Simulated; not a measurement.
Level of theory: DFT PBE, scalar-relativistic, plane waves, PAW. All cells share a 420 eV cutoff and Γ-centred k meshes spaced at most about 0.3 Å⁻¹ (about 0.25 or finer for metals, 2π included). No spin polarisation.

All energies are static (0 K, no zero-point motion).

Problem. Order these relaxed structures of Pt2C by energy, lowest first, with the energy over the lowest of them.
1.

```
Pt C
1.0
     0.00000    4.43557    4.43557
     4.43557    0.00000    4.43557
     4.43557    4.43557    0.00000
Pt C
4 2
Direct
  0.12500 0.62500 0.12500
  0.12500 0.12500 0.12500
  0.62500 0.12500 0.12500
  0.12500 0.12500 0.62500
  0.00000 0.00000 0.00000
  0.25000 0.25000 0.25000
```

2.

```
Pt C
1.0
     2.85359    0.00000    0.00000
    -1.42680    2.47128    0.00000
     0.00000    0.00000    6.42748
Pt C
2 1
Direct
  0.00000 0.00000 0.21548
  0.00000 0.00000 0.78452
  0.00000 0.00000 0.50000
```

Solution. 2 (0 meV/atom), 1 (378 meV/atom). Forms: cell 2 P6/mmm; cell 1 anti-beta-cristobalite type, Fd-3m. Counting C atoms around Pt (those within 1.25 times the shortest such distance or 1.15 times the sum of covalent radii): cell 2 has Pt 1; cell 1 has Pt 2. Both come from invented guesses. The lowest form computed isn't among them: it has space group P-4m2 (No. 115), 13.5 Å³/atom and lies 0.38 eV/atom below the best shown. Even the lowest of the cells shown lies +0.87 eV/atom against the elements.

Spin–orbit coupling, which can matter for Pt, is left out. Cells relaxed within their symmetry can be saddle points. Some candidate types were left out of the draw beforehand, so a known form may be missing.
